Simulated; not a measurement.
Which starts lead to the lowest Mn3B4 cell?

These are results of DFT PBE, scalar-relativistic, plane waves, PAW, not measurements. Each cell gets a short relaxation within its symmetry: 420 eV, a coarse mesh through Γ, smearing of 0.2 eV, at most 16 steps to 0.08 eV/Å and 0.8 GPa. Magnetic atoms start with parallel moments. Energies are free energies per atom, good to about 0.1 eV/atom between metallic cells, end volumes are rough, and groups of ends are read at 0.1 Å.

The candidates are structure types from databases with the species swapped, cells proposed by chemical analogy and random cells on Wyckoff sites, with guessed sizes. Not shown: 2 further candidates, unfinished, in doubt or set aside.

```tsv
#	made from	sites	V start (Å³/atom)
1	random sites (Pm-3m)	Mn 3d; B 3c, 1a	10.8
2	random sites (P-43m)	Mn 3c; B 4e	10.4
3	proposed by analogy (I-43d)	Mn 12a; B 16c	9.4
4	random sites (P4/mmm)	Mn 1b, 2g; B 4j	9.6
5	random sites (Pm-3m)	Mn 3c; B 1b, 3d	12.3
6	random sites (Im-3m)	Mn 6b; B 8c	11.5
7	random sites (P6/mmm)	Mn 3g; B 3f, 1b	11.3
8	Hf4Al3 cell (P6/mmm)	Mn 3f; B 2e, 2d	10.5
9	random sites (Pm-3m)	Mn 3d; B 3c, 1b	11.0
10	proposed by analogy (P6_3/mmc)	Mn 2c, 4f; B 4e, 4f	9.1
11	proposed by analogy (R-3m)	Mn 6c, 3a; B 6c, 6c	9.1
12	random sites (P6/mmm)	Mn 2d, 1b; B 1a, 3f	11.5
13	random sites (I-43m)	Mn 6b; B 8c	10.8
14	random sites (P6/mmm)	Mn 3f; B 1a, 2e, 1b	9.9
15	random sites (P6/mmm)	Mn 3g; B 2e, 1b, 1a	9.8
16	random sites (F-43m)	Mn 4a, 4c, 4d; B 16e	11.3
17	random sites (P6/mmm)	Mn 2e, 1b; B 3g, 1a	10.7
18	random sites (P6/mmm)	Mn 3g; B 4h	10.0
19	random sites (F-43m)	Mn 4b, 4c, 4d; B 16e	9.8
20	random sites (P6/mmm)	Mn 2c, 1b; B 2d, 2e	11.9
```

Question: Which candidates end lowest after the short relaxation, and how do the others rank?

Answer: The lowest end has space group R-3m (No. 166) and 8.3 Å³/atom; only candidate 11 reaches it. The lowest start before relaxing, candidate 10, ends close behind. 1 other end lies within 0.1 eV/atom of it, so the top isn't resolved yet.

| # | E start (eV/atom) | E end (eV/atom) | end group | V end (Å³/atom) | finished | same end as |
| --- | --- | --- | --- | --- | --- | --- |
| 11 | 0.09 | 0.00 | R-3m | 8.3 | yes | - |
| 10 | 0.09 | 0.00 | P6_3/mmc | 8.3 | yes | - |
| 3 | 0.44 | 0.30 | I-43d | 8.0 | yes | - |
| 13 | 0.89 | 0.42 | Im-3m | 8.6 | yes | - |
| 6 | 0.87 | 0.42 | Im-3m | 8.6 | yes | 13 |
| 8 | 1.41 | 0.51 | P6/mmm | 8.9 | yes | - |
| 1 | 0.61 | 0.54 | Pm-3m | 9.5 | yes | - |
| 5 | 0.83 | 0.54 | Pm-3m | 9.4 | yes | 1 |
| 2 | 2.11 | 0.71 | P-43m | 9.2 | yes | - |
| 12 | 1.64 | 0.83 | P6/mmm | 8.4 | yes | - |
| 19 | 3.60 | 0.88 | F-43m | 10.6 | yes | - |
| 16 | 1.77 | 0.88 | F-43m | 10.6 | yes | 19 |
| 20 | 1.43 | 0.96 | P6/mmm | 9.6 | yes | - |
| 9 | 1.09 | 1.02 | Pm-3m | 9.7 | yes | - |
| 18 | 1.59 | 1.07 | P6/mmm | 12.6 | yes | - |
| 7 | 1.73 | 1.24 | P6/mmm | 9.9 | yes | - |
| 14 | 3.18 | 1.27 | P6/mmm | 15.3 | yes | - |
| 15 | 4.71 | 1.27 | P6/mmm | 15.3 | yes | 14 |
| 17 | 2.43 | 1.31 | P6/mmm | 16.4 | yes | - |
| 4 | 2.83 | 1.55 | P4/mmm | 15.5 | yes | - |

Energies count from the lowest end; groups are read at 0.1 Å. Ends are matched loosely, so a merged end can be a slightly distorted copy, and ends listed apart can be strained forms of one structure.

Other magnetic orders may lie lower. The runs shown took about 12 CPU minutes on Intel(R) Xeon(R) Gold 6455B (Sapphire Rapids), a shared host. Some structure types and database cells were kept out of the candidates from the start, so a known form may be missing.
